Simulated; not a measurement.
**Honeycomb SnTe bilayer (like faces together) in a perpendicular field**

What dipole does a perpendicular field induce in the honeycomb SnTe bilayer (like faces together), and does the gap follow? A positive field points along +c.

Method: plane-wave DFT, PBE-D3(BJ), built-in PAW, in the first sound run; inputs show where later runs differ.

This is a report of a sequence of runs, with most program output left out.

## 1. Set-up

The cell holds 4 atoms: 2 Te and 2 Sn. Cell: a = 4.180 Å, b = 4.180 Å, c = 43.780 Å, α = 90.0°, β = 90.0°, γ = 120.0°. Regions: layer 1: honeycomb SnTe, 2 atoms (1 Te and 1 Sn); layer 2: honeycomb SnTe, 2 atoms (1 Te and 1 Sn). Vacuum lies along c.

## 2. Relaxation

The starting cell is a guess, so the in-plane lattice and the atoms are relaxed first, with the slab cut off from its images along the normal.

The input, input.yaml:

```yaml
crystal:
  lattice:
    - [4.18, 0.0, 0.0]
    - [-2.09, 3.6199861878, 0.0]
    - [0.0, 0.0, 43.7800000009]
  atoms:
    - { symbol: Te, position: [0.6666666667, 0.3333333333, 0.4271356784] }
    - { symbol: Sn, position: [0.3333333333, 0.6666666667, 0.4657377798] }
    - { symbol: Te, position: [0.0, 0.0, 0.5728643216] }
    - { symbol: Sn, position: [0.6666666667, 0.3333333333, 0.5342622202] }
  periodic: [true, true, false]
kpoints:
  mp_grid: { grid: [12, 12, 1] }
hamiltonian:
  xc: pbe
  dispersion: d3bj
scf:
  occupations: { method: fermi_dirac, width: 0.05 }
  convergence: { dr2_threshold: 1.0e-09 }
relax:
  f_tol: 0.004
  max_steps: 90
  cell: {}
output:
  write_potential: true
  write_density: true
  volumetric_format: npy
```

Run with:

```
$ dft run input.yaml --threads 4 --pin off --max-ram 6144MiB --backend cpu --events-out ev --progress --plain --runs-dir out
```

It took 38 s on 4 threads of AMD EPYC 9R45, shared host; peak memory 1.3 GiB; 2.5 min of CPU time.

The steps of the relaxation:

| step | energy less that of the first step (eV) | largest force component (eV/Å) | volume (Å³) |
| --- | --- | --- | --- |
| 1 | 0.0000 | 0.0915 | 662.46 |
| 2 | 0.0103 | 0.0527 | 667.12 |
| 3 | -0.0049 | 0.1194 | 667.94 |
| 4 | -0.0084 | 0.1174 | 674.55 |
| 5 | -0.0093 | 0.0718 | 677.14 |
| 6 | -0.0097 | 0.0174 | 677.48 |
| 7 | -0.0097 | 0.0008 | 677.68 |
| 8* | -0.0102 | 0.0007 | 677.68 |

Relaxation steps marked * repeat the geometry before them on a plane-wave basis chosen anew for their cell, so energy and pressure can jump there. Relaxation step 2 was tried and not accepted.

Forces are held to the 6 operations that the run works with; a distortion that breaks them can't arise in this run.

| cell as run | before | after | change |
| --- | --- | --- | --- |
| a (Å) | 4.180 | 4.228 | +1.1 % |
| b (Å) | 4.180 | 4.228 | +1.1 % |

The atoms that moved most (Å, along periodic axes as changes of fractional coordinates times the final cell, across vacuum about the mean position):

| atom | dx | dy | dz | length |
| --- | --- | --- | --- | --- |
| Te3 | 0.000 | 0.000 | -0.091 | 0.091 |
| Te1 | 0.000 | 0.000 | 0.086 | 0.086 |
| Sn2 | 0.000 | 0.000 | 0.063 | 0.063 |
| Sn4 | 0.000 | 0.000 | -0.058 | 0.058 |

Final coordinates:

```xyz
4
Lattice="4.2278 0.0000 0.0000 -2.1139 3.6613 0.0000 0.0000 0.0000 43.7800" Properties=species:S:1:pos:R:3
Te    2.1139    1.2204   18.7856
Sn    0.0000    2.4409   20.4532
Te    0.0000    0.0000   24.9892
Sn    2.1139    1.2204   23.3320
```

This step gave:

```yaml
energy_at_zero_smearing: -26010.2850 eV
```

The lattice constant a goes from 4.180 to 4.228 Å.

## 3. Atoms held, field 0

A sawtooth potential applies the field, turning back in the middle of the vacuum. With the dipole correction the typed value is the field outside the slab. The induced dipole is small, so the SCF threshold is tight.

The cell differs from the one that the last finished run ended in (c 43.780 → 24.204 Å).

The input, input.yaml:

```yaml
crystal:
  lattice:
    - [4.2277503123, 0.0, 0.0]
    - [-2.1138751562, 3.6613391713, 0.0]
    - [0.0, 0.0, 24.2036197309]
  atoms:
    - { symbol: Te, position: [0.6666666667, 0.3333333333, 0.3718452075] }
    - { symbol: Sn, position: [0.3333333333, 0.6666666667, 0.4407474414] }
    - { symbol: Te, position: [0.0, 0.0, 0.6281547925] }
    - { symbol: Sn, position: [0.6666666667, 0.3333333333, 0.5596886082] }
kpoints:
  mp_grid: { grid: [12, 12, 1] }
  band_path:
    path: [[0, 0, 0], [0.5, 0, 0], [0.33333333, 0.33333333, 0], [0, 0, 0]]
    npoints: 16
hamiltonian:
  xc: pbe
  dispersion: d3bj
scf:
  occupations: { method: fermi_dirac, width: 0.02585 }
  convergence: { dr2_threshold: 1.0e-10 }
efield:
  axis: 3
  dipole_correction: true
  ramp_position: 0.97
  ramp_width: 0.06
  amplitude: 0
output:
  dos: { projected: true, e_range: [-6, 5] }
  bader: true
  write_potential: true
  write_density: true
  volumetric_format: npy
  elf: true
```

Wall time 10 s (4 threads); peak memory 1 GiB.

Numbers from this step:

```yaml
dipole_along_the_normal: -0.01161 e·Å
gap_along_the_path: 0.6769 eV
smallest_direct_gap_along_the_path: 1.255 eV
step_between_the_vacuum_levels: 0.1357 eV
ionisation_energy_upper_face: 4.779 eV
electron_affinity_upper_face: 4.102 eV
ionisation_energy_lower_face: 4.643 eV
gap_the_smaller_of_path_and_mesh: 0.6769 eV
```

Running mean over a fixed 2.5 Å (it still follows the layers) of the planar mean; the ramp of the sawtooth is left out. Electron's electrostatic potential energy less the Fermi level against z:

z (Å), electron's electrostatic potential energy less the Fermi level (eV) and a bar from the least value:
```
      3.0       4.30 #############################
      3.5       4.30 #############################
      4.0       4.30 #############################
      4.5       4.30 #############################
      5.0       4.29 #############################
      5.5       4.28 #############################
      6.0       4.24 #############################
      6.5       4.07 ############################
      7.0       3.43 #########################
      7.5       2.39 #####################
      8.0       1.60 #################
      8.5       0.19 ###########
      9.0      -1.30 ####
      9.5      -1.88 #
     10.0      -2.03 #
     10.5      -2.19 
     11.0      -1.28 ####
     11.5      -0.33 ########
     12.0      -0.33 ########
     12.5      -0.22 #########
     13.0      -0.68 #######
     13.5      -1.80 ##
     14.0      -2.05 #
     14.5      -1.78 ##
     15.0      -1.56 ###
     15.5      -0.37 ########
     16.0       1.24 ################
     16.5       2.22 ####################
     17.0       3.12 ########################
     17.5       4.05 ############################
     18.0       4.33 ##############################
     18.5       4.41 ##############################
     19.0       4.43 ##############################
     19.5       4.43 ##############################
     20.0       4.43 ##############################
     20.5       4.43 ##############################
     21.0       4.43 ##############################
```

The density of states has structure finer than the step of the table below, so its rows give means over 0.2 eV, whole bins alone (the curve runs from -6 to 2.3 eV). Peaks (eV: height): -3.90: 7.73, -3.33: 5.21, -2.88: 5.85, -2.25: 6.90, -1.75: 17.4, 1.11: 7.32, 1.86: 8.53.

Density of states against energy, zero at the Fermi level of the run, which the smearing sets inside the gap; means over each step:

| energy (eV) | density of states (states/eV a cell) |
| --- | --- |
| -4.4 | 0 |
| -4.2 | 0.0496 |
| -4.0 | 4.41 |
| -3.8 | 3.74 |
| -3.6 | 2.87 |
| -3.4 | 4.18 |
| -3.2 | 3.09 |
| -3.0 | 3.23 |
| -2.8 | 3.71 |
| -2.6 | 3.52 |
| -2.4 | 3.28 |
| -2.2 | 4.85 |
| -2.0 | 4.01 |
| -1.8 | 8.18 |
| -1.6 | 3.46 |
| -1.4 | 1.90 |
| -1.2 | 0.996 |
| -1.0 | 0.736 |
| -0.8 | 0.659 |
| -0.6 | 0.748 |
| -0.4 | 1.10 |
| -0.2 | 0 |
| 0.0 | 0 |
| 0.2 | 0 |
| 0.4 | 0.890 |
| 0.6 | 2.87 |
| 0.8 | 3.58 |
| 1.0 | 3.11 |
| 1.2 | 3.93 |
| 1.4 | 2.23 |
| 1.6 | 2.78 |
| 1.8 | 4.80 |
| 2.0 | 4.56 |
| 2.2 | 1.42 |

Projected DOS per atom over height of the atomic layer and energy from the Fermi level. Layers: Te Sn Sn Te from below.

Ten even steps from '_' (0.00 states/eV) to '@' (2.07 states/eV), each cell a mean:
```
::++==::
::++++::
::--==::
--====--
--==::..
________
________
..____..
______..
..__..--
%%--++@@
##==::++
**--::++
++::--##
++::::==
==::--==
**++--==
________
________
________
________
________
```
Columns: height of the atomic layer (Å) from 9 to 15.2 (not evenly spaced); rows upwards: energy from the Fermi level (eV) from -5.96 to 2.23.

Electronic bands along the path, in eV, zero at the Fermi level of the run, which the smearing sets inside the gap:

| point | band 27 | band 28 | band 29 | band 30 | band 31 | band 32 | band 33 | band 34 |
| --- | --- | --- | --- | --- | --- | --- | --- | --- |
| Γ | -1.37 | -1.23 | -1.23 | -0.65 | 0.60 | 2.06 | 2.06 | 2.45 |
| halfway | -2.06 | -1.88 | -1.76 | -0.94 | 0.63 | 1.45 | 2.21 | 2.75 |
| M | -2.56 | -2.35 | -2.33 | -1.86 | 0.49 | 0.86 | 2.07 | 2.23 |
| halfway | -3.16 | -2.89 | -2.27 | -1.77 | 0.84 | 1.12 | 1.78 | 2.89 |
| K | -3.24 | -2.85 | -2.35 | -1.93 | 0.49 | 1.02 | 2.11 | 3.08 |
| halfway | -2.73 | -2.55 | -1.71 | -0.91 | 1.07 | 1.76 | 1.81 | 2.66 |
| Γ | -1.37 | -1.23 | -1.23 | -0.65 | 0.60 | 2.06 | 2.06 | 2.45 |

Valence density in the ca plane at fractional y = 0.333, with atoms of Te and Sn within 0.2 Å of it. It is the smooth field of the valence electrons, not physical close to the nuclei.

Values in units of 1e0 e/Å³, 6 rows by 16 columns, each cell a mean:
```
0.0 0.0 0.0 0.0 0.0 0.0 0.3 0.9 0.3 0.1 0.1 0.6 0.5 0.1 0.0 0.0
0.0 0.0 0.0 0.0 0.0 0.1 1.6 8.8 0.5 0.1 0.2 5.1 4.2 0.1 0.0 0.0
0.0 0.0 0.0 0.0 0.0 0.1 1.2 6.0 0.5 0.1 0.2 3.5 2.9 0.1 0.0 0.0
0.0 0.0 0.0 0.0 0.0 0.0 0.2 0.4 0.2 0.1 0.1 0.3 0.3 0.2 0.1 0.0
0.0 0.0 0.0 0.0 0.0 0.0 0.0 0.1 0.2 0.2 0.1 0.1 0.1 0.3 0.1 0.0
0.0 0.0 0.0 0.0 0.0 0.0 0.1 0.1 0.2 0.1 0.1 0.1 0.1 0.2 0.1 0.0
```
Columns run along c (16.0 Å, from fractional 0.08 to 0.74 of the cell), rows up along a (4.2 Å). Atoms in or near the plane, at fractional coordinates: Te at (0.37, 0.67), Sn at (0.56, 0.67).

Electrostatic potential energy in the ca plane at fractional y = 0.333, with atoms of Te and Sn within 0.2 Å of it. With pseudopotentials it is smooth inside the atoms' cores, unlike the true potential.

Ten even steps from '0' (-17 eV) to '9' (5 eV), each cell a mean:
```
99999999999999999864357788889875446788899999
99999999999999998611203788998740100578999999
99999999999999998229970589998614992168999999
99999999999999997159990489998517995068999999
99999999999999998329960589998613981268999999
99999999999999998610003788998751001578999999
99999999999999999875467788889876556788899999
99999999999999999998888766789988888877789999
99999999999999999999987655788999988766689999
99999999999999999999987666788999988766689999
99999999999999999988888777789988888877789999
```
Columns run along c (16.0 Å, from fractional 0.08 to 0.74 of the cell; values clipped at the 3rd and 97th percentile), rows up along a (4.2 Å). Atoms in or near the plane, at fractional coordinates: Te at (0.37, 0.67), Sn at (0.56, 0.67).

ELF in the ca plane at fractional y = 0.333, with atoms of Te and Sn within 0.2 Å of it. It is the smooth field of the valence electrons, not physical close to the nuclei.

Ten even steps from '0' (0.00) to '9' (0.81), each cell a mean:
```
00000000000001357887777643212455434566553210
00000000000013589975456742113654333333211000
00000000000014799851025652015652002322100000
00000000000024799740014652016641001321000000
00000000000014699852125652015652012322100000
00000000000012579976557742113654333343321000
00000000000001257887777643322355434566654210
00000000000000012455554434442122335777877531
00000000000000000001123334553100135777888642
00000000000000000011223334553101135777888642
00000000000000013566665444432123345677776421
```
Columns run along c (16.0 Å, from fractional 0.08 to 0.74 of the cell), rows up along a (4.2 Å). Atoms in or near the plane, at fractional coordinates: Te at (0.37, 0.67), Sn at (0.56, 0.67).

The gap is 0.68 eV, with the valence edge 4.78 eV and the conduction edge 4.10 eV under the upper vacuum level. Spin-orbit coupling, left out in this run, matters for the bands of elements this heavy.

## 4. Single point, field 0.03 V/Å

Edit input.yaml of step 3 so:

```diff
@@ -26,6 +26,4 @@
   ramp_width: 0.06
-  amplitude: 0
+  amplitude: 0.03
 output:
-  dos: { projected: true, e_range: [-6, 5] }
-  bader: true
   write_potential: true
@@ -33,2 +31 @@
   volumetric_format: npy
-  elf: true
```

Elapsed: 5.8 s, on 4 threads; peak memory 0.91 GiB.

The dipole is 0.0104 e·Å, 0.0220 e·Å from its value without field, and the gap 0.676 eV.

## 5. Atoms held, field -0.03 V/Å

Edit input.yaml of step 4 so:

```diff
@@ -26,3 +26,3 @@
   ramp_width: 0.06
-  amplitude: 0.03
+  amplitude: -0.03
 output:
```

Wall time 5.7 s (4 threads); peak memory 0.92 GiB.

The dipole is -0.0336 e·Å, -0.0220 e·Å from its value without field, and the gap 0.678 eV.

## 6. Single point, field 0.15 V/Å

Edit input.yaml of step 5 so:

```diff
@@ -26,3 +26,3 @@
   ramp_width: 0.06
-  amplitude: -0.03
+  amplitude: 0.15
 output:
```

Elapsed: 5.9 s, on 4 threads; peak memory 0.92 GiB; 23 s of CPU time.

The dipole is 0.0986 e·Å, 0.110 e·Å from its value without field, and the gap 0.670 eV.

## 7. Single point, field 0.25 V/Å

Edit input.yaml of step 6 so:

```diff
@@ -26,3 +26,3 @@
   ramp_width: 0.06
-  amplitude: 0.15
+  amplitude: 0.25
 output:
```

Run time: 5.8 s. Hardware: 4 threads; peak memory 0.92 GiB.

The dipole is 0.172 e·Å, 0.184 e·Å from its value without field, and the gap 0.665 eV.

## 8. Single point, field -0.25 V/Å

Edit input.yaml of step 7 so:

```diff
@@ -26,4 +26,6 @@
   ramp_width: 0.06
-  amplitude: 0.25
+  amplitude: -0.25
 output:
+  dos: { projected: true, e_range: [-6, 5] }
+  bader: true
   write_potential: true
@@ -31 +33,2 @@
   volumetric_format: npy
+  elf: true
```

It took 11 s on 4 threads; peak memory 0.99 GiB; 41 s of CPU time.

The dipole is -0.195 e·Å, -0.184 e·Å from its value without field, and the gap 0.687 eV.

## 9. Response, atoms held

This step: plane-wave DFT, PBE-D3(BJ), built-in PAW; response to a field along the normal, atoms held.

The dipoles give the slope, and the difference of two potentials shows where the field is screened.

This step gave:

```yaml
equivalent_conductor_thickness_p_eps_0ae: 8.585 Å
distance_between_the_outer_atoms: 6.204 Å
```

Dipole of the cell against applied field:

| applied field (V/Å) | dipole of the cell (e·Å) |
| --- | --- |
| -0.250 | -0.195 |
| -0.030 | -0.0336 |
| 0.000 | -0.0116 |
| 0.030 | 0.0104 |
| 0.150 | 0.0986 |
| 0.250 | 0.172 |

Local field over the applied field, running mean. From the potentials at -0.03 and 0.03 V/Å; running mean over 2.5 Å. Table of local field over applied field by z:

z (Å), local field over applied field and a bar:
```
      4.5      0.997 ##############################
      5.0      0.991 ##############################
      5.5      0.977 #############################
      6.0      0.943 ############################
      6.5      0.870 ##########################
      7.0      0.745 ######################
      7.5      0.581 #################
      8.0      0.403 ############
      8.5      0.235 #######
      9.0      0.102 ###
      9.5      0.032 #
     10.0      0.014 
     10.5      0.026 
     11.0      0.052 #
     11.5      0.079 ##
     12.0      0.092 ##
     12.5      0.087 ##
     13.0      0.064 ##
     13.5      0.036 #
     14.0      0.018 
     14.5      0.024 
     15.0      0.070 ##
     15.5      0.177 #####
     16.0      0.334 ##########
     16.5      0.511 ###############
     17.0      0.682 ####################
     17.5      0.826 #########################
     18.0      0.919 ############################
     18.5      0.967 #############################
     19.0      0.987 ##############################
     19.5      0.995 ##############################
     20.0      0.998 ##############################
```

Electrons, planar mean, per unit field. Induced electron density against z:

z (Å), induced electron density (e/Å³ per V/Å) and a bar from the least value:
```
      4.5    0.00001 ###############
      5.0    0.00004 ###############
      5.5    0.00011 ################
      6.0    0.00028 #################
      6.5    0.00069 ###################
      7.0    0.00155 #######################
      7.5    0.00282 #############################
      8.0    0.00307 ##############################
      8.5    0.00151 ######################
      9.0    0.00089 ####################
      9.5    0.00041 #################
     10.0   -0.00010 ###############
     10.5   -0.00074 ############
     11.0   -0.00044 #############
     11.5   -0.00034 ##############
     12.0   -0.00007 ###############
     12.5    0.00038 #################
     13.0    0.00019 ################
     13.5    0.00067 ##################
     14.0    0.00041 #################
     14.5   -0.00026 ##############
     15.0   -0.00058 ############
     15.5   -0.00131 #########
     16.0   -0.00242 ####
     16.5   -0.00315 
     17.0   -0.00204 #####
     17.5   -0.00097 ###########
     18.0   -0.00041 #############
     18.5   -0.00016 ##############
     19.0   -0.00006 ###############
     19.5   -0.00002 ###############
     20.0   -0.00001 ###############
```

The smaller of the gaps on the path and on the k-mesh, counted as 0 under 0.03 eV. Gap against applied field:

| applied field (V/Å) | gap (eV) |
| --- | --- |
| -0.250 | 0.687 |
| -0.030 | 0.678 |
| 0.000 | 0.677 |
| 0.030 | 0.676 |
| 0.150 | 0.67 |
| 0.250 | 0.665 |

By hand: between -0.03 and 0.03 V/Å the dipole changes by 0.04406 e·Å, a slope of 0.7344 e·Å²/V. A perfect conductor of thickness t has p = ε₀AEt, so t = 180.95 × 0.7344 / 15.479 = 8.58 Å (e/ε₀ = 180.95 V·Å, A in Å²).

The induced dipole is that of a conductor 8.58 Å thick.

## 10. Field on, atoms free, field 0.1 V/Å

This step: plane-wave DFT, PBE-D3(BJ), built-in PAW.

Now the atoms may follow the field. A weak field makes forces of meV/Å to tens of meV/Å, so the force tolerance is set well below the usual one.

input.yaml, the sections that differ from step 8:

```yaml
kpoints:
  mp_grid: { grid: [12, 12, 1] }
efield:
  axis: 3
  dipole_correction: true
  ramp_position: 0.97
  ramp_width: 0.06
  amplitude: 0.1
relax:
  f_tol: 0.001
  max_steps: 60
output:
  write_potential: true
  write_density: true
  volumetric_format: npy
# crystal, hamiltonian, scf: as in step 8
```

It took 7.4 s on 4 threads; peak memory 0.87 GiB; 28 s of CPU time.

No atom moved by 0.005 Å in the relaxation.

Numbers from this step:

* dipole along the normal: 0.06206 e·Å

The relaxation took 3 steps and lowered the energy by 1.1e-5 eV; the largest force on the free atoms ends at 2.0e-4 eV/Å.

The dipole is 0.0621 e·Å, 0.0737 e·Å from its value without field, and the gap on the mesh 0.702 eV.

## 11. Relaxing in the field, field -0.1 V/Å

The opposite sign, again from the field-free geometry; the difference of the two cancels what relaxes without a field.

Edit input.yaml of step 10 so:

```diff
@@ -23,3 +23,3 @@
   ramp_width: 0.06
-  amplitude: 0.1
+  amplitude: -0.1
 relax:
```

Run time: 7.3 s. Hardware: 4 threads; peak memory 0.87 GiB.

No atom moved by 0.005 Å in the relaxation.

Numbers from this step:

```
dipole along the normal : -0.08529 e·Å
```

The relaxation took 3 steps and lowered the energy by 1.3e-5 eV; the largest force on the free atoms ends at 1.5e-4 eV/Å.

The dipole is -0.0853 e·Å, -0.0737 e·Å from its value without field, and the gap on the mesh 0.710 eV.

(Part 1 of 2 ends here.)

[Logs are printed without paths, hosts, clocks, repeated set-up lines and the standing remarks that a program may print on its own settings, such as how far it seeks lower states.]

[Hosts, paths, dates, database ids (printed as entryN), source tags and the programs' standing remarks are cut or masked in the printed files.]

[Maps of the electrostatic potential energy from the program leave out the sawtooth potential of an applied field or a dipole correction, so their vacuum need not be flat; planar profiles and work functions include it.]

[The density of states shown here was stored with 400 of the rows of the run's finer table, so its peaks can read low, often by over a quarter, or be missed, and its means over a window can be off by a tenth or more.]
